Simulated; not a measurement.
CuI in the wurtzite structure, relaxed with r2SCAN, was run in a PAW code under altered settings. All numbers are computed, without spin polarisation but where a row says otherwise.

```xyz
4
Lattice="4.2465 0.0000 0.0000 -2.1232 3.6775 0.0000 0.0000 0.0000 7.0006" Properties=species:S:1:pos:R:3 pbc="T T T"
Cu    0.0000    2.4517    0.0107
Cu    2.1232    1.2258    3.5110
I     0.0000    2.4517    2.6145
I     2.1232    1.2258    6.1147
```

The base run's other keys:
```yaml
kpoints:
  mp_grid: { grid: [6, 6, 2] }
hamiltonian:
  xc: hse06
scf:
  occupations: { method: fixed }
  n_extra_bands: 5
```

It takes 17 iterations with 2105 plane waves at 420 eV and 14 k points, and leaves a mean stress of +1.37 GPa. The gap over this mesh is 2.708 eV. It ran on 4 threads of Arm Neoverse N1 (shared host).

Outcomes, with energy and stress as changes against the base:
```
                                    setting    outcome  ΔF (meV/atom)  Δ mean stress (GPa)  gap on the mesh (eV)  iterations  wall time
  PBE hybrid, exx coeff 0.75, omega 0.5 1/Å  converged              –                 +1.5                 4.015          28       90 s
PBE hybrid, exx coeff 1.0, omega 0.2078 1/Å  converged              –                 +1.5                 7.117          31       97 s
```
A dash marks a value that wasn't obtained or can't be compared. Stress is positive in compression. The base took 70 s. The base's mesh is coarse for a hybrid, so its own values aren't converged.

- PBE hybrid, exx coeff 0.75, omega 0.5 1/Å. That is 75 % exact exchange, screened with ω = 0.5 1/Å, against HSE06's 25 % screened at 0.208 1/Å. The mean stress moves by +1.5 GPa and the gap on the mesh by +1.307 eV (to 4.015). Totals of different functionals aren't comparable.
- PBE hybrid, exx coeff 1.0, omega 0.2078 1/Å. That is 100 % exact exchange, screened with ω = 0.2078 1/Å, against HSE06's 25 % screened at 0.208 1/Å. The mean stress moves by +1.5 GPa and the gap on the mesh by +4.409 eV (to 7.117). Totals of different functionals aren't comparable.

No spin-orbit coupling is included; it can move band edges with weight on the heavy atoms by tenths of an eV.

The program warns that its thresholds are loose for a hybrid's stress.

The meshes of the hybrids are coarse, so their gaps aren't converged to the digits shown.
